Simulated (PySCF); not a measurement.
Ranking problems on computed properties.

Species are written as SMILES; each is one conformer at its optimised geometry, gas phase (atoms past krypton carry core potentials, spin–orbit coupling is left out); the electronic structure was computed with PySCF and density fitting.

The conformers computed, where there is a choice (atom-mapped SMILES and torsion angles):
- `[CH3:1][O:2][CH2:3][Se:4](=[O:5])(=[O:6])[CH2:7][F:8]`: C1–O2–C3–Se4 77°, O2–C3–Se4–O5 143°, C3–Se4–C7–F8 -76°
- `[CH3:1][N:2]([CH3:3])[CH2:4][C:5]([F:6])([F:7])[C:8]([F:9])([F:10])[F:11]`: C1–N2–C4–C5 75°, N2–C4–C5–F6 168°, C4–C5–C8–F9 164°
- `[CH3:1][CH2:2][CH2:3][CH2:4][CH:5]1[CH2:6][CH2:7]1`: C1–C2–C3–C4 180°, C2–C3–C4–C5 179°, C3–C4–C5–C6 -84°
- `[O:1]=[P:2]([OH:3])([OH:4])[OH:5]`: H–O3–P2–O1 35°, H–O4–P2–O1 36°, H–O5–P2–O1 32°
- `[CH3:1][CH:2]([CH3:3])[CH:4]1[CH2:5][CH2:6][CH2:7]1`: C1–C2–C4–C5 171°
- `[CH3:1][O+:2]([AlH3-:3])[CH2:4][CH:5]([F:6])[F:7]`: C1–O2–C4–C5 86°, O2–C4–C5–F6 -67°

Question: Rank by static isotropic polarisability, lowest first (CAM-B3LYP/def2-SVPD at PBE0-D3(BJ)/def2-SVP geometries).
A. `CCCCC1CC1`
B. `[H][In]([H])([H])<-[OH2]`
C. `O=P(O)(O)O`
D. `[NH3]->[Cu+](<-[NH3])(<-[NH3])<-[NH3]`
E. `CN(C)CC(F)(F)C(F)(F)F`
F. `[H][In]([H])([H])<-[NH3]`
G. `C([Se](=O)(=O)CF)OC`

Answer: C (37.9 au), B (51.7 au), F (56.7 au), D (59.5 au), E (74.5 au), G (78.4 au), A (84.1 au).

Question: Rank by vertical ionisation energy, highest first (ΔSCF CAM-B3LYP/def2-SVPD at PBE0-D3(BJ)/def2-SVP geometries).
A. `O=P(O)(O)O`
B. `Cl[B](Cl)[GeH3]`
C. `CC(C)C1CCC1`
D. `O=C1C=CC(=O)O1`
E. `C[O+]([AlH3-])CC(F)F`

Answer: A (11.64 eV), D (11.46 eV), B (10.56 eV), C (10.24 eV), E (10.01 eV).

Question: Rank by dipole moment, lowest first (CAM-B3LYP/def2-SVPD at PBE0-D3(BJ)/def2-SVP geometries).
A. `c1n[nH]cp1`
B. `CN(C)CC(F)(F)C(F)(F)F`
C. `[H][In]([H])([H])<-[OH2]`
D. `[H][In]([H])([H])<-[NH3]`
E. `O=P(O)(O)O`
F. `COC[Se](=O)(=O)CF`
G. `C[O+]([AlH3-])CC(F)F`

Answer: E (0.36 D), A (2.35 D), B (3.04 D), G (3.39 D), C (3.70 D), F (4.29 D), D (4.76 D).

Question: By how much do the two ends of that ranking differ?

Answer: By 4.40 D, between `[H][In]([H])([H])<-[NH3]` and `O=P(O)(O)O`.

Question: Rank by HOMO–LUMO gap, highest first (CAM-B3LYP/def2-SVPD at PBE0-D3(BJ)/def2-SVP geometries).
A. `O=C1C=CC(=O)O1`
B. `CC(C)C1CCC1`
C. `Cl[B](Cl)[GeH3]`
D. `COC[Se](=O)(=O)CF`
E. `C[O+]([AlH3-])CC(F)F`
F. `O=P(O)(O)O`

Answer: B (11.09 eV), F (10.86 eV), E (9.80 eV), D (9.65 eV), C (8.64 eV), A (8.13 eV).

Question: By how much do the two ends of that ranking differ?

Answer: By 2.96 eV, between `CC(C)C1CCC1` and `O=C1C=CC(=O)O1`.

Question: Rank by HOMO energy, lowest first (CAM-B3LYP/def2-SVPD at PBE0-D3(BJ)/def2-SVP geometries).
A. `O1C(=O)C=CC1=O`
B. `O=P(O)(O)O`
C. `[NH3]->[Cu+](<-[NH3])(<-[NH3])<-[NH3]`
D. `Cl[B](Cl)[GeH3]`
E. `COC[Se](=O)(=O)CF`
F. `CN(C)CC(F)(F)C(F)(F)F`
G. `[H][In]([H])([H])<-[NH3]`

Answer: C (-10.69 eV), B (-10.51 eV), A (-10.37 eV), D (-9.71 eV), E (-9.24 eV), G (-8.66 eV), F (-8.16 eV).

Question: By how much do the two ends of that ranking differ?

Answer: By 2.53 eV, between `CN(C)CC(F)(F)C(F)(F)F` and `[NH3]->[Cu+](<-[NH3])(<-[NH3])<-[NH3]`.

Question: Rank by lowest singlet excitation, highest first (TDDFT CAM-B3LYP/def2-SVPD at PBE0-D3(BJ)/def2-SVP geometries).
A. `Cl[B]([GeH3])Cl`
B. `O=C1OC(=O)C=C1`
C. `[H][In]([H])([H])<-[NH3]`
D. `CCCCC1CC1`
E. `O=P(O)(O)O`

Answer: D (7.89 eV), E (7.63 eV), C (5.89 eV), A (4.78 eV), B (4.11 eV).

Question: By how much do the two ends of that ranking differ?

Answer: By 3.78 eV, between `CCCCC1CC1` and `O=C1C=CC(=O)O1`.

Time and hardware: 12 timed runs behind this (TDDFT CAM-B3LYP/def2-SVPD; inputs of 7 to 21 atoms) took 6 s to 6.2 min of wall time each (median 87 s), on 1 to 2 threads of various Arm Neoverse and Intel Xeon processors (where recorded). Some hosts were shared with other jobs, which can slow a run.
